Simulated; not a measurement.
Theory: DFT PBE, scalar-relativistic, plane waves, PAW. All cells share a 420 eV cutoff and Γ-centred k meshes spaced at most about 0.3 Å⁻¹ (about 0.25 or finer for metals, 2π included). No spin polarisation.

All energies are static (0 K, no zero-point motion).

Task: Order these relaxed structures of ZrInTe₃ by energy, lowest first, with the energy over the lowest of them.
A.

```
CELL_PARAMETERS angstrom
2.09772 1.21112 11.26148
-2.09772 1.21112 11.26148
0.00000 -2.42224 11.26148
ATOMIC_POSITIONS crystal
Zr 0.38879 0.38879 0.38879
In 0.91837 0.91837 0.91837
Te 0.20787 0.20787 0.20787
Te 0.00487 0.00487 0.00487
Te 0.77109 0.77109 0.77109
```

B.

```
CELL_PARAMETERS angstrom
7.58901 0.00000 0.00000
-3.79450 6.57227 0.00000
0.00000 0.00000 6.82536
ATOMIC_POSITIONS crystal
Zr 0.00000 0.00000 0.50000
Zr 0.00000 0.00000 0.00000
In 0.33333 0.66667 0.75000
In 0.66667 0.33333 0.25000
Te 0.17818 0.35636 0.25000
Te 0.17818 0.82182 0.25000
Te 0.64363 0.82182 0.25000
Te 0.82182 0.17818 0.75000
Te 0.82182 0.64363 0.75000
Te 0.35636 0.17818 0.75000
```

Result: A (0 meV/atom), B (117 meV/atom). Forms: A R3m; B hexagonal perovskite (2H) type, P6_3/mmc. Counting Te atoms around In and Zr (those within 1.25 times the shortest such distance or 1.15 times the sum of covalent radii, 1.27 where that leaves under three; the shortest distance is added where it exceeds 1.18 times the sum of covalent radii): A has Zr 6, In 4; B has Zr 6, In 12 from 3.8 Å. Both come from invented guesses.

No dispersion correction is applied, so the spacing and binding between layers, chains or molecules are poorly described (R3m), and this can change margins and order among such cells. These runs have no spin–orbit coupling, which can matter for Te. Cells relaxed within their symmetry can be saddle points. Some candidate types were left out of the draw beforehand, so a known form may be missing.
